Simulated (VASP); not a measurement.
# GaAs: relaxed cell and band gap, by functional

GaAs, F-43m (no. 216), 2 atoms in the cell.

| Functional | Volume (Å³/atom) | Change from the starting volume (fraction) | Gap, path and mesh (eV) | Time (s) |
|---|---|---|---|---|
| rev-vdW-DF2 | 23.32 | 0.032 | 0.15 | 545 |
| vdW-DF-cx | 22.89 | 0.013 | 0.35 | 342 |
| vdW-DF3-opt1 | 22.91 | 0.014 | 0.26 | 831 |
| vdW-DF3-opt2 | 23.21 | 0.027 | 0.17 | 1198 |

## Input of the first row

INCAR.step1:
```
SYSTEM = GaAs
AGGAC = 0.0
ALGO = Normal
EDIFF = 1E-7
EDIFFG = -0.002
ENCUT = 600
GGA = MK
GGA_COMPAT = .FALSE.
IBRION = 2
ISIF = 3
ISMEAR = 0
KPAR = 4
LASPH = .TRUE.
LCHARG = .FALSE.
LREAL = .FALSE.
LUSE_VDW = .TRUE.
LWAVE = .FALSE.
NELM = 150
NSW = 60
PARAM1 = 0.1234568
PARAM2 = 0.7114
PREC = Accurate
SIGMA = 0.02
ZAB_VDW = -1.8867
```

INCAR.step2, as INCAR.step1 but for:
```
- NSW = 60
+ NSW = 40
```

INCAR.step3, as INCAR.step2 but for:
```
- EDIFFG = -0.002
- IBRION = 2
- ISIF = 3
- NSW = 40
+ ISIF = 2
+ NBANDS = 16
```

KPOINTS:
```
k-points
0
Gamma
  6 6 6
```

KPOINTS_OPT:
```
path GXWKGLUWLK,UX
8
line-mode
reciprocal
 0.0000000000  0.0000000000  0.0000000000  G
 0.5000000000  0.0000000000  0.5000000000  X

 0.5000000000  0.0000000000  0.5000000000  X
 0.5000000000  0.2500000000  0.7500000000  W

 0.5000000000  0.2500000000  0.7500000000  W
 0.3750000000  0.3750000000  0.7500000000  K

 0.3750000000  0.3750000000  0.7500000000  K
 0.0000000000  0.0000000000  0.0000000000  G

 0.0000000000  0.0000000000  0.0000000000  G
 0.5000000000  0.5000000000  0.5000000000  L

 0.5000000000  0.5000000000  0.5000000000  L
 0.6250000000  0.2500000000  0.6250000000  U

 0.6250000000  0.2500000000  0.6250000000  U
 0.5000000000  0.2500000000  0.7500000000  W

 0.5000000000  0.2500000000  0.7500000000  W
 0.5000000000  0.5000000000  0.5000000000  L

 0.5000000000  0.5000000000  0.5000000000  L
 0.3750000000  0.3750000000  0.7500000000  K

 0.6250000000  0.2500000000  0.6250000000  U
 0.5000000000  0.0000000000  0.5000000000  X
```

POSCAR.step1:
```
GaAs
1.0
    0.0000000000      2.8268500000      2.8268500000
    2.8268500000      0.0000000000      2.8268500000
    2.8268500000      2.8268500000      0.0000000000
As Ga
1 1
Direct
    0.7500000000      0.7500000000      0.7500000000
    0.0000000000      0.0000000000      0.0000000000
```

Commands (each step's output is kept before the next begins):
```
cat potpaw_PBE.64/As/POTCAR potpaw_PBE.64/Ga_d/POTCAR > POTCAR
cp INCAR.step1 INCAR
cp POSCAR.step1 POSCAR
mpirun -np 4 vasp_std > vasp.out
cp CONTCAR POSCAR
rm WAVECAR CHG
cp INCAR.step2 INCAR
mpirun -np 4 vasp_std > vasp.out
cp CONTCAR POSCAR
rm WAVECAR CHG
cp INCAR.step3 INCAR
mpirun -np 4 vasp_std > vasp.out
```

Changes of the last row against the first:
```
(all steps)
- PARAM2 = 0.7114
+ PARAM2 = 0.58
+ IVDW_NL = 4
```

VASP 6.6.1 took 545 s on 4 cores (Intel Xeon Platinum 8488C (Sapphire Rapids)), a shared host.
